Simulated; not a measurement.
Method: DFT PBE, scalar-relativistic, plane waves, PAW. Settings: cutoff 420 eV, Γ-centred meshes spaced at most about 0.3 Å⁻¹, and about 0.25 Å⁻¹ or finer for metals (2π included), Gaussian smearing. No spin polarisation.

Temperature and zero-point effects are left out.

Two forms of HfZr₄Ge₃ were relaxed alike.

A.

```cif
data_structure
_symmetry_space_group_name_H-M 'P-31m'
_symmetry_Int_Tables_number 162
_cell_length_a 8.0711
_cell_length_b 8.0711
_cell_length_c 5.6253
_cell_angle_alpha 90.000
_cell_angle_beta 90.000
_cell_angle_gamma 120.000
_cell_volume 317.35
loop_
_atom_site_label
_atom_site_type_symbol
_atom_site_symmetry_multiplicity
_atom_site_Wyckoff_symbol
_atom_site_fract_x
_atom_site_fract_y
_atom_site_fract_z
_atom_site_occupancy
Zr1 Zr 6 k 0.74665 0.74665 0.25098 1
Zr2 Zr 2 d 0.33333 0.66667 0.50000 1
Hf1 Hf 2 c 0.33333 0.66667 0.00000 1
Ge1 Ge 6 k 0.00000 0.61072 0.24748 1
```

B.

```cif
data_structure
_symmetry_space_group_name_H-M 'P-6c2'
_symmetry_Int_Tables_number 188
_cell_length_a 8.0716
_cell_length_b 8.0716
_cell_length_c 5.6219
_cell_angle_alpha 90.000
_cell_angle_beta 90.000
_cell_angle_gamma 120.000
_cell_volume 317.20
loop_
_atom_site_label
_atom_site_type_symbol
_atom_site_symmetry_multiplicity
_atom_site_Wyckoff_symbol
_atom_site_fract_x
_atom_site_fract_y
_atom_site_fract_z
_atom_site_occupancy
Zr1 Zr 6 k 0.66657 0.58670 0.25000 1
Zr2 Zr 2 c 0.33333 0.66667 0.00000 1
Hf1 Hf 2 a 0.00000 0.00000 0.00000 1
Ge1 Ge 6 k 0.05526 0.72316 0.25000 1
```

Task: Which arrangement of the elements on these sites is preferred, and by what margin?

Result: They are level within the accuracy (under 1 meV/atom apart). The two share one framework of sites and differ in which element sits where. A has space group P-31m (No. 162), 19.8 Å³/atom and no gap on its mesh; B has space group P-6c2 (No. 188), 19.8 Å³/atom and no gap. Counting Ge atoms around Hf and Zr (those within 1.25 times the shortest such distance or 1.15 times the sum of covalent radii; a slash parts the counts of unlike sites), A and B both have Hf 6, Zr 5/6. In A, Zr on a site of symmetry m is surrounded by 5 Ge at 2.76–3.03 Å, 8 Zr at 3.37–3.54 Å and 2 Hf at 3.37 Å; Hf is surrounded by 2 Zr at 2.81 Å, 6 Ge at 2.86 Å and 6 Zr at 3.37 Å; Ge is surrounded by 7 Zr at 2.76–3.03 Å, 2 Hf at 2.86 Å and 2 Ge at 3.31–3.36 Å; 1 more site not described. In B, Zr on a site of symmetry m has 5 Ge at 2.76–3.02 Å, 8 Zr at 3.37–3.54 Å and 2 Hf at 3.37 Å; Hf has 2 Hf at 2.81 Å, 6 Ge at 2.86 Å and 6 Zr at 3.37 Å; Ge is surrounded by 7 Zr at 2.76–3.02 Å, 2 Hf at 2.86 Å and 2 Ge at 3.33 Å; 1 more site not described. Both come from invented guesses.

The k mesh leaves some 4 meV/atom of noise in the energy of each metallic cell. Spin–orbit coupling, which can matter for Hf, is left out. Cells relaxed within their symmetry can be saddle points.
